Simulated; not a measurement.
Method: DFT PBE, scalar-relativistic, plane waves, PAW. Settings: cutoff 420 eV, Γ-centred meshes spaced at most about 0.3 Å⁻¹, and about 0.25 Å⁻¹ or finer for metals (2π included), Gaussian smearing. No spin polarisation.

Temperature and zero-point effects are left out.

Compare these two cells of YTl₄P, each relaxed at this level.

A.

```
CELL_PARAMETERS angstrom
5.68272 0.00000 0.00000
-2.84136 4.92138 0.00000
0.00000 0.00000 5.92557
ATOMIC_POSITIONS crystal
Y 0.00000 0.00000 0.50000
Tl 0.33333 0.66667 0.75316
Tl 0.66667 0.33333 0.75316
Tl 0.66667 0.33333 0.24684
Tl 0.33333 0.66667 0.24684
P 0.00000 0.00000 0.00000
```

B.

```
CELL_PARAMETERS angstrom
6.59454 0.00000 0.00000
-3.29727 5.71104 0.00000
0.00000 0.00000 5.45075
ATOMIC_POSITIONS crystal
Y 0.00000 0.00000 0.00000
Tl 0.50392 0.49608 0.00000
Tl 0.50392 0.00784 0.00000
Tl 0.99216 0.49608 0.00000
Tl 0.33333 0.66667 0.50000
P 0.00000 0.00000 0.50000
```

Problem. Which would you expect to be lower, and how large is the difference?

Solution. A is lower, by 54 meV/atom. A has space group P6/mmm (No. 191), 27.6 Å³/atom and no gap on its mesh; B has space group P-6m2 (No. 187), 34.2 Å³/atom and no gap. The denser one is the lower, and pressure would at first widen the difference. In A, Y has 2 P at 2.96 Å and 12 Tl at 3.61 Å; around Tl lie 2 Tl at 2.93–3.00 Å, 3 Tl at 3.28 Å, 3 P at 3.59 Å and 3 Y at 3.61 Å; around P lie 2 Y at 2.96 Å and 12 Tl at 3.59 Å. In B, Y is surrounded by 2 P at 2.73 Å and 6 Tl at 3.30 Å; Tl on a site of symmetry mm2 is surrounded by 6 Tl at 3.22–3.37 Å and 2 Y at 3.30 Å; around P lie 2 Y at 2.73 Å and 3 Tl at 3.81 Å; 1 more site not described. Both come from invented guesses. The lowest form computed isn't among them: it has space group P1 (No. 1), 28.6 Å³/atom and lies 214 meV/atom below the best shown.

These runs have no spin–orbit coupling, which can matter for Tl. Cells relaxed within their symmetry can be saddle points. Some candidate types were left out of the draw beforehand, so a known form may be missing.
